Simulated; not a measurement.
Molecular dynamics on a 2×2×2 supercell (16 atoms) of YSb (rocksalt), relaxed with r2SCAN. Forces come from PBE in a plane-wave code: Langevin thermostat and barostat (NPT), 600 K, steps of 1 fs. Computed, non-magnetic; the trajectory is short and the cell small, so nothing here is a converged average.

```yaml
crystal:
  lattice:
    - [0.0, 6.209869655, 6.209869655]
    - [6.209869655, 0.0, 6.209869655]
    - [6.209869655, 6.209869655, 0.0]
  atoms:
    - { symbol: "Y", position: [0.0, 0.0, 0.0] }
    - { symbol: Sb, position: [0.25, 0.25, 0.25] }
    - { symbol: "Y", position: [0.0, 0.0, 0.5] }
    - { symbol: Sb, position: [0.25, 0.25, 0.75] }
    - { symbol: "Y", position: [0.0, 0.5, 0.0] }
    - { symbol: Sb, position: [0.25, 0.75, 0.25] }
    - { symbol: "Y", position: [0.0, 0.5, 0.5] }
    - { symbol: Sb, position: [0.25, 0.75, 0.75] }
    - { symbol: "Y", position: [0.5, 0.0, 0.0] }
    - { symbol: Sb, position: [0.75, 0.25, 0.25] }
    - { symbol: "Y", position: [0.5, 0.0, 0.5] }
    - { symbol: Sb, position: [0.75, 0.25, 0.75] }
    - { symbol: "Y", position: [0.5, 0.5, 0.0] }
    - { symbol: Sb, position: [0.75, 0.75, 0.25] }
    - { symbol: "Y", position: [0.5, 0.5, 0.5] }
    - { symbol: Sb, position: [0.75, 0.75, 0.75] }
kpoints:
  mp_grid: { grid: [2, 2, 2] }
hamiltonian:
  xc: pbe
scf:
  occupations: { method: fermi_dirac, width: 0.052 }
md:
  ensemble: npt_langevin
  temperature: 600
  timestep: 1.0
  n_steps: 30
  initial_velocities: maxwell_boltzmann
  seed: 5273
```

Run as `dft run input.yaml --threads 4 --pin off --max-ram 3686MiB --backend cpu --events-out ev --progress --plain --runs-dir out`. It took 4.9 min on 4 threads of Arm Neoverse N1, on a shared host; peak host memory 2 GiB.

```
step  t (fs)  T (K)  free energy F from step 0 (meV/atom)  kinetic energy (meV/atom)  pressure (GPa)  volume (Å³/atom)  largest force (eV/Å)
   0       0    562                                   0.0                       72.7            0.23             29.93                  0.00
   1       1    568                                   0.0                       73.4            0.23             29.93                  0.04
   2       2    596                                   0.1                       77.1            0.24             29.94                  0.08
   3       3    628                                   0.3                       81.2            0.25             29.94                  0.12
   4       4    636                                   0.6                       82.2            0.27             29.93                  0.16
   5       5    641                                   1.0                       82.9            0.31             29.92                  0.20
   6       6    615                                   1.4                       79.5            0.33             29.91                  0.24
   7       7    615                                   1.9                       79.4            0.34             29.90                  0.28
   8       8    637                                   2.4                       82.3            0.36             29.91                  0.32
   9       9    604                                   3.1                       78.1            0.33             29.91                  0.37
  10      10    618                                   3.7                       79.9            0.33             29.92                  0.41
  11      11    629                                   4.5                       81.3            0.33             29.93                  0.46
  12      12    589                                   5.3                       76.1            0.30             29.94                  0.50
  13      13    556                                   6.1                       71.8            0.28             29.95                  0.54
  14      14    589                                   7.0                       76.2            0.28             29.96                  0.58
  15      15    626                                   8.0                       80.9            0.26             29.99                  0.63
  16      16    609                                   9.0                       78.8            0.22             30.01                  0.67
  17      17    597                                  10.1                       77.2            0.18             30.03                  0.71
  18      18    545                                  11.2                       70.5            0.11             30.06                  0.75
  19      19    524                                  12.4                       67.7            0.05             30.10                  0.79
  20      20    524                                  13.6                       67.7            0.01             30.13                  0.82
  21      21    525                                  14.8                       67.8           -0.04             30.16                  0.86
  22      22    561                                  16.1                       72.5           -0.07             30.19                  0.89
  23      23    513                                  17.5                       66.4           -0.14             30.22                  0.92
  24      24    480                                  18.8                       62.0           -0.21             30.26                  0.95
  25      25    494                                  20.2                       63.9           -0.25             30.29                  0.97
  26      26    492                                  21.5                       63.6           -0.28             30.32                  0.99
  27      27    494                                  22.8                       63.9           -0.31             30.34                  1.01
  28      28    549                                  24.3                       71.0           -0.31             30.36                  1.04
  29      29    559                                  25.9                       72.2           -0.33             30.39                  1.06
  30      30    568                                  27.5                       73.4           -0.34             30.41                  1.08
```

The temperature starts at 562 K, is lowest at step 24 (480 K, 24 fs) and ends at 568 K.

Positions (Å) and forces (eV/Å) at step 30:
```
cell (Å): 0.000 6.243 6.243; 6.243 0.000 6.243; 6.243 6.243 0.000
Y    0.037   0.079   0.094    -0.320  -0.457  -0.740
Sb   3.124   3.158   3.102     0.155  -0.295   0.228
Y    3.174   3.140   0.008    -0.269   0.091  -0.142
Sb   6.186   6.194   3.020     0.300   0.469   0.930
Y    3.133  -0.008   3.177    -0.089  -0.119   0.119
Sb   6.251   3.058   6.187     0.012   0.608   0.031
Y    6.237   3.160   2.970    -0.009  -0.130   0.460
Sb   9.276   6.326   6.275     0.542  -0.250  -0.027
Y    0.099   3.175   3.072    -0.588  -0.201  -0.105
Sb   3.137   6.232   6.357     0.003   0.332  -0.381
Y    3.100   6.196   3.177     0.122   0.260  -0.077
Sb   6.255   9.308   6.142     0.010   0.440   0.128
Y    3.117   3.216   6.273     0.130  -0.447  -0.041
Sb   6.287   6.315   9.359    -0.327  -0.295   0.368
Y    6.242   6.269   6.346    -0.108  -0.388  -0.594
Sb   9.308   9.299   9.418     0.437   0.382  -0.157
```
